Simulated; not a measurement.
What DFT gives for BiS

```xyz
4
Lattice="2.9669 2.9466 -0.0033 2.9758 -2.9561 -0.1176 1.1899 -0.2244 -11.4668" Properties=species:S:1:pos:R:3 pbc="T T T"
Bi    5.2214    0.1073   -4.3684
Bi    1.7917   -0.0548   -7.6580
S     5.3892   -0.0078   -6.9844
S     1.7565   -0.0401   -4.9382
```

The numbers come from plane-wave PAW DFT: revPBE, no spin polarisation, 420 eV, 4×4×2 (shifted by 0, 0, 0.5 steps) k points, fermi-dirac occupations (width 0.1 eV). Nothing was relaxed.

Task: Describe some of the short contacts.

Result: Bi–S at 2.48 Å: least valence density 0.56 e/Å³ and ELF 0.44 there. S–S at 3.01 Å: least valence density 0.18 e/Å³ and ELF 0.12 there. These are pseudo-fields; inside the PAW spheres they differ from the all-electron ones.

Task: Which element gives electrons and which takes them?

Result: Bader charges in e: Bi +0.78 to +0.83, S -0.81. In the mean Bi gives up most and S takes most.

Task: Metal or insulator?

Result: It is a metal, with about 2.4 states/eV a cell as the mean within 0.25 eV of the Fermi level, mostly Bi p (76 %) and S p (14 %).

Task: What does the stress say?

Result: The pressure is 2.3 GPa (compression positive), so with the atoms held at these fractions the cell would first expand; the forces are large, so a full relaxation may end otherwise. The principal stresses -0.6, 3.1, 4.4 GPa differ, so its shape would change too.

Task: Which atom feels the largest force, and which way?

Result: The largest is on S3: 2.65 eV/Å, components (-2.13, 0.09, -1.59). It makes 125° with the line to a nearest neighbour, Bi2 at 2.48 Å.

Origin: a cell with some sites substituted, so it need not be a known compound. Caveats: the exchange-correlation potential is rough where the density is thin; many states at the Fermi level without spin polarisation, so a magnetic state may lie lower; the k mesh is coarse if the cell is a metal; atoms or cell far from equilibrium; forces of this functional can be a tenth off on these datasets.

The run behind this (4 atoms in its input) needed 37 s on 2 threads (processor not recorded). The program was a development build.
